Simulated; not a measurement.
YCuW2O8: 63Cu nuclear quadrupole resonance

Cell: a measured structure from the Crystallography Open Database (COD), ions relaxed with PBE at fixed cell.

Space group P2/c (No. 13); a = 5.0224, b = 5.8214, c = 10.8990 Å, β = 113.13°.

```csv
site,Wyckoff,site symmetry,x,y,z
Y,2e,2,0.0000,0.6950,0.2500
Cu,2f,2,0.5000,0.2863,0.2500
W,4g,1,0.7650,0.1781,0.0162
O9,4g,1,0.7898,0.3742,0.8933
O13,4g,1,0.3531,0.8846,0.4074
O17,4g,1,0.8526,0.9183,0.8849
O21,4g,1,0.2725,0.3684,0.3604
```

One atom of each set is listed.

The numbers come from a DFT calculation (PBE, plane waves and PAW, with spin–orbit coupling, 420 eV cutoff, Γ-centred 5×4×2 k-points, Fermi–Dirac smearing 0.02 eV).

63Cu: I = 3/2, Q = -220.0 mb (year-2017 value). Static lattice, zero field.

(1) At which frequencies do the 63Cu NQR lines lie?

(2) And for ⁶⁵Cu (I = 3/2, Q = -204.0 mb) on Cu?

Answers

(1) For I = 3/2 there is one line, ν = (|C_Q|/2)(1 + η²/3)^½.

```csv
site,atoms,V_zz (10²¹ V/m²),C_Q (MHz),η,line frequencies (MHz)
Cu,2,1.52,-8.11,0.93,4.60
```

(2) C_Q scales with Q to -7.52 MHz, with lines at 4.27 MHz.

The run behind this (24 atoms in its input) took 14 min (wall time) on one thread of Arm Neoverse V2. Command: `dft run input.yaml --threads 1 --pin off --max-ram 3072MiB --backend cpu --events-out ev --progress --plain --runs-dir out`. The host was shared with other jobs. The program was a development build.
